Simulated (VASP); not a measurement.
# GaN: RPA pressure from two volumes

GaN, Fm-3m (no. 225), 2 atoms in the cell. PBE, RPA total energies; PAW potentials Ga_d_GW, N_GW (PBE set).

k mesh of the exchange step: 10 × 10 × 10; Volumes (share of the given one): 0.97, 1.03; Procedure: DFT and exact exchange, then all-in-one ACFDT.

## Input

INCAR.step1:
```
SYSTEM = GaN
  ISMEAR = 0
  SIGMA = 0.05
  EDIFF = 1E-8
  PREC = Accurate
  LASPH = .True.
  LREAL = .False.
  LCHARG = .False.
  ENCUT = 600
  GGA = PE
  LWAVE = .True.
  ALGO = Normal
  KPAR = 4
```

INCAR.step2, as INCAR.step1 but for:
```
- LWAVE = .True.
- ALGO = Normal
+ ALGO = Eigenval
+ NELM = 1
+ LWAVE = .False.
+ PRECFOCK = Fast
+ LHFCALC = .True.
+ AEXX = 1.0
+ ALDAC = 0.0
+ AGGAC = 0.0
+ HFRCUT = -1
```

INCAR.step3:
```
SYSTEM = GaN
  ISMEAR = 0
  SIGMA = 0.05
  EDIFF = 1E-8
  PREC = Accurate
  LASPH = .True.
  LREAL = .False.
  LCHARG = .False.
  ENCUT = 600
  GGA = PE
  ALGO = ACFDT
  NOMEGA = 16
  LWAVE = .False.
  PRECFOCK = Fast
  ESF_SPLINES = .True.
```

KPOINTS.step1:
```
Automatic mesh
0
Gamma
  10 10 10
  0 0 0
```

KPOINTS.step3:
```
Automatic mesh
0
Gamma
  3 3 3
  0 0 0
```

POSCAR.step1:
```
GaN
1.0
    0.0000000000      2.1136654950      2.1136654950
    2.1136654950      0.0000000000      2.1136654950
    2.1136654950      2.1136654950      0.0000000000
Ga N
1 1
Direct
    0.0000000000      0.0000000000      0.0000000000
    0.5000000000      0.5000000000      0.5000000000
```

POSCAR.step4:
```
GaN
1.0
    0.0000000000      2.1563773156      2.1563773156
    2.1563773156      0.0000000000      2.1563773156
    2.1563773156      2.1563773156      0.0000000000
Ga N
1 1
Direct
    0.0000000000      0.0000000000      0.0000000000
    0.5000000000      0.5000000000      0.5000000000
```

Commands (each step's output is kept before the next begins):
```
cat potpaw_PBE.64/Ga_d_GW/POTCAR potpaw_PBE.64/N_GW/POTCAR > POTCAR
cp INCAR.step1 INCAR
cp KPOINTS.step1 KPOINTS
cp POSCAR.step1 POSCAR
mpirun -np 4 vasp_std > vasp.out
cp INCAR.step2 INCAR
mpirun -np 4 vasp_std > vasp.out
rm WAVECAR CHG
cp INCAR.step3 INCAR
cp KPOINTS.step3 KPOINTS
mpirun -np 4 vasp_std > vasp.out
rm WAVECAR CHG
cp INCAR.step1 INCAR
cp KPOINTS.step1 KPOINTS
cp POSCAR.step4 POSCAR
mpirun -np 4 vasp_std > vasp.out
cp INCAR.step2 INCAR
mpirun -np 4 vasp_std > vasp.out
rm WAVECAR CHG
cp INCAR.step3 INCAR
cp KPOINTS.step3 KPOINTS
mpirun -np 4 vasp_std > vasp.out
```

## Result

- RPA pressure (GPa): -6.0
- Volumes (Å³/atom): 9.443, 10.027
- Energy, smaller less larger volume (meV/atom): -21.9
- Pressure with exact exchange and no correlation (GPa): -16.8
- Pressure from correlation alone (GPa): 10.8
- Pressure in PBE (GPa): 0.6

The pressure is the energy difference between the two volumes (0.97 and 1.03 of the given one) over their difference.

Limits: this is another structure than the stable one of the compound.

VASP 6.6.1 took 490 s on 4 cores (Intel Xeon 6975P-C (Granite Rapids)), a shared host.
